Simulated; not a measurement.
**TePtSe3: competing structures**

All numbers below come from DFT PBE, scalar-relativistic, plane waves, PAW. All cells share a 420 eV cutoff and Γ-centred k meshes spaced at most about 0.3 Å⁻¹ (about 0.25 or finer for metals, 2π included). Spin is collinear in cells that carry moments; the others ran without spin or lost their moments.

Formation energies are uncorrected and refer to the elements' standard structures at the same level.

All energies are static (0 K, no zero-point motion). Larger cells and other orderings weren't all tried, so the list isn't exhaustive. The k mesh leaves some 4 meV/atom of noise in the energy of each metallic cell. Weakly bound directions are ill-defined at this level, which has no dispersion term (P4mm, P4/mmm), and this can change margins and order among such cells. These runs have no spin–orbit coupling, which can matter for Pt and Te. The reference forms of Se and Te are held partly by dispersion forces, which this level lacks. The magnetic state reached may not be the lowest.

Invented guesses were relaxed alike, and ends that match in structure, energy and magnetic state were merged. ΔE counts from the first row. Coordination counts Se atoms around Pt and Te (those within 1.25 times the shortest such distance or 1.15 times the sum of covalent radii; a plus sign parts nearer from farther groups; the shortest distance is added where it is long for a bond). The ends were matched against large subsets of the Crystallography Open Database and the Materials Project, so a missing match doesn't prove that a structure is unreported.

```csv
#,reached from,type and space group,atoms,Å³/atom,coordination,ΔE (meV/atom),gap on mesh (eV),moments,in databases
1,random cell,P4mm (No. 99),5,32.4,"Te 1+4, Pt 4",0,0.00,none,no match
2,Ag3SI type (R32),R32 (No. 155),5,25.2,"Te 3, Pt 6",8,0.00,none,no match
3,random cell,R-3m (No. 166),5,24.7,"Te 6 from 3.1 Å, Pt 6",154,0.00,none,no match
4,random cell,"cubic perovskite, Pm-3m (No. 221)",5,24.5,"Te 12 from 3.5 Å, Pt 6",189,0.00,none,no match
5,random cell,P4/mmm (No. 123),5,28.0,"Te 4, Pt 8",228,0.00,none,no match
6,random cell,"cubic perovskite, Pm-3m (No. 221)",5,29.6,"Te 6, Pt 12 from 3.7 Å",984,0.00,"parallel, 0.8 μB",no match
```

The lowest: Space group P4mm (No. 99), tetragonal, a = 4.952 Å, c = 6.600 Å. Te has 1 Se at 2.41 Å and 4 Se at 2.88 Å; Pt is surrounded by 4 Se at 2.51 Å; Se on a site of symmetry 4mm is surrounded by 1 Te at 2.41 Å; around Se on a site of symmetry 2mm lie 2 Pt at 2.51 Å and 2 Te at 2.88 Å. Its energy over the elements is +0.21 eV/atom. It can't be a ground state, since the elements alone are lower. An observed structure of this formula, if there is one, may be missing.

```cif
data_structure
_symmetry_space_group_name_H-M 'P 1'
_symmetry_Int_Tables_number 1
_cell_length_a 4.9517
_cell_length_b 4.9517
_cell_length_c 6.6000
_cell_angle_alpha 90.000
_cell_angle_beta 90.000
_cell_angle_gamma 90.000
_cell_volume 161.83
loop_
_atom_site_label
_atom_site_type_symbol
_atom_site_fract_x
_atom_site_fract_y
_atom_site_fract_z
_atom_site_occupancy
Te1 Te 0.00000 0.00000 0.87714 1
Pt1 Pt 0.50000 0.50000 0.16729 1
Se1 Se 0.00000 0.00000 0.51155 1
Se2 Se 0.00000 0.50000 0.10093 1
Se3 Se 0.50000 0.00000 0.10093 1
```

The second: Space group R32 (No. 155), trigonal, a = 6.541 Å, c = 10.198 Å. Te is surrounded by 3 Se at 2.72 Å; Pt is surrounded by 6 Se at 2.60 Å; Se has 2 Pt at 2.60 Å and 1 Te at 2.72 Å. Counting Se atoms around Pt and Te, the first has Te 1+4, Pt 4 and the second has Te 3, Pt 6. Cells relaxed within their symmetry can be saddle points. Some structure types and database cells were kept out of the candidates from the start, so a known form may be missing.
